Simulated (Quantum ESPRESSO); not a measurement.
Crystal: TiTe.

```
Ti Te
1.0
     0.00000    3.05007    3.05007
     3.05007    0.00000    3.05007
     3.05007    3.05007    0.00000
Ti Te
1 1
Direct
  0.50000 0.50000 0.50000
  0.00000 0.00000 0.00000
```

The cell comes from a database or a generator and needn't be the stable form of this composition.

- Program: Quantum ESPRESSO 7.5
- Task: single point
- Functional: PBE
- Potentials or basis: SSSP 1.3 efficiency PBE
- Cutoff: 748 eV
- Density cutoff: 5987 eV
- k mesh: 8 × 8 × 8
- Occupations: fermi-dirac, width 0.05 eV
- Spin: no spin polarisation

On this cell: pressure -10.7 GPa; largest force zero by symmetry; band gap on the k mesh none (metal or under the smearing width).

The same run follows on a disturbed copy (atoms moved at random, drawn with an rms of 0.05 Å):

```
Ti Te
1.0
     0.00000    3.05007    3.05007
     3.05007    0.00000    3.05007
     3.05007    3.05007    0.00000
Ti Te
1 1
Direct
  0.50397 0.49285 0.49996
  0.00399 0.00609 0.00026
```

Q: What changes?

A: The energy (extrapolated to zero smearing) moves by -0.3 meV/atom; pressure -10.7 GPa; largest force 0.015 eV/Å; band gap on the k mesh none (metal or under the smearing width).

Forces in eV/Å, atoms in the order of the input:
```
Ti  -0.011  0.000 -0.010
Te   0.011  0.000  0.010
```

Stress tensor (GPa, compression positive):
```
-10.62   0.00   0.01
  0.00 -10.72   0.00
  0.01   0.00 -10.63
```

Timing: of two timed runs behind this (PBE single point; inputs of 2 atoms), the shorter took 32 s of wall time and the longer 3 min, on one thread of Arm Neoverse V1. Launch command: `OMP_NUM_THREADS=1 pw.x -in pw.in > pw.out`. The hosts were shared with other jobs, which can slow a run.
